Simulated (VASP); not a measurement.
Wanted: the native input for a VASP 6.6.1 run.

```yaml
Task: single point
Functional: PBE
Potentials_or_basis: VASP PAW PBE potentials, release 64 (Al, P)
Cutoff: 520 eV
k_mesh: 9 × 9 × 9
Occupations: gaussian, width 0.1 eV
Spin: no spin polarisation
Dipole_correction: no
Further_INCAR_settings: ALGO = Fast; EDIFF = 1e-06; NBANDS = 28
```

The structure of AlP3 lies in POSCAR:

```
AlP3
1.0
    2.4558570268      1.4178897155      7.0297039929
   -2.4558570268      1.4178897155      7.0297039929
    0.0000000000     -2.8357794310      7.0297039929
Al P
2 6
Direct
    0.0000000000      0.0000000000      0.0000000000
    0.5000000000      0.5000000000      0.5000000000
    0.5106399292      0.9893600708      0.2500000000
    0.2500000000      0.5106399292      0.9893600708
    0.9893600708      0.2500000000      0.5106399292
    0.4893600708      0.0106399292      0.7500000000
    0.7500000000      0.4893600708      0.0106399292
    0.0106399292      0.7500000000      0.4893600708
```

The cell was built by a generator and needn't be a form met in nature.

The input as run:

INCAR

```
SYSTEM = AlP3
  ALGO = Fast
  EDIFF = 1E-6
  ENCUT = 520
  GGA = PE
  ISIF = 2
  ISMEAR = 0
  LASPH = .True.
  LCHARG = .False.
  LREAL = .False.
  LWAVE = .False.
  NBANDS = 28
  NELM = 100
  PREC = Accurate
  SIGMA = 0.1
```

KPOINTS

```
k-points
0
Gamma
  9 9 9
  0 0 0
```

Potentials or basis: VASP PAW PBE potentials, release 64 (Al, P).

Command:

```bash
$ cat potpaw_PBE.64/Al/POTCAR potpaw_PBE.64/P/POTCAR > POTCAR
$ mpirun -np 1 vasp_std > vasp.out
```

Results of the run:

| Property | Result |
| --- | --- |
| Pressure | -0.2 GPa |
| Largest force | 0.071 eV/Å |
| Band gap on the k mesh | none (metal or under the smearing width) |

Wall time 8.8 min on 1 thread of Intel(R) Xeon(R) Platinum 8488C (Sapphire Rapids), on a shared host, peak memory 0.55 GiB.
